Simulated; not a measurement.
# Two states of PdF2

```xyz
6
Lattice="5.1535 0.0000 0.0000 0.0000 5.1535 0.0000 0.0000 0.0000 3.3877" Properties=species:S:1:pos:R:3 pbc="T T T"
Pd    0.0000    0.0000    0.0000
Pd    2.5768    2.5768    1.6938
F     1.5667    1.5667    0.0000
F     3.5869    3.5869    0.0000
F     4.1434    1.0101    1.6938
F     1.0101    4.1434    1.6938
```

Method: PBE, with U_eff = 3.25 eV on Pd d (all-electron-ortho-atomic projectors); PAW, plane waves to 420 eV, 5×5×7 Γ-centred mesh, gaussian occupations (width 0.028 eV), atoms fixed.

State A: Pd1 down, Pd2 up (collinear spin). State B: Pd1 up, Pd2 up (collinear spin).

Q: Compare the two self-consistent states.

A: State A is lower by 34.7 meV an atom at zero smearing.

| state | free energy (meV/atom) | largest moment in a small sphere (μB) | net moment (μB/cell) | gap on mesh (eV) | pressure (GPa) | largest force (eV/Å) |
| --- | --- | --- | --- | --- | --- | --- |
| A | 0.0 | 1.37 | 0.00 | 1.89 | -1.3 | 0.03 |
| B | 34.7 | 1.45 | 4.00 | 0.85 | -0.4 | 0.06 |

Origin: a known structure type with other elements, at an estimated volume, so it need not be a known compound. Caveats: an odd or shifted mesh can miss the band edges, so this level's true gap may be smaller.

Run times: of two timed runs behind this (inputs of 6 atoms), the shorter took 50 s of wall time and the longer 2.2 min, on one thread (processor not recorded). The program was a development build.
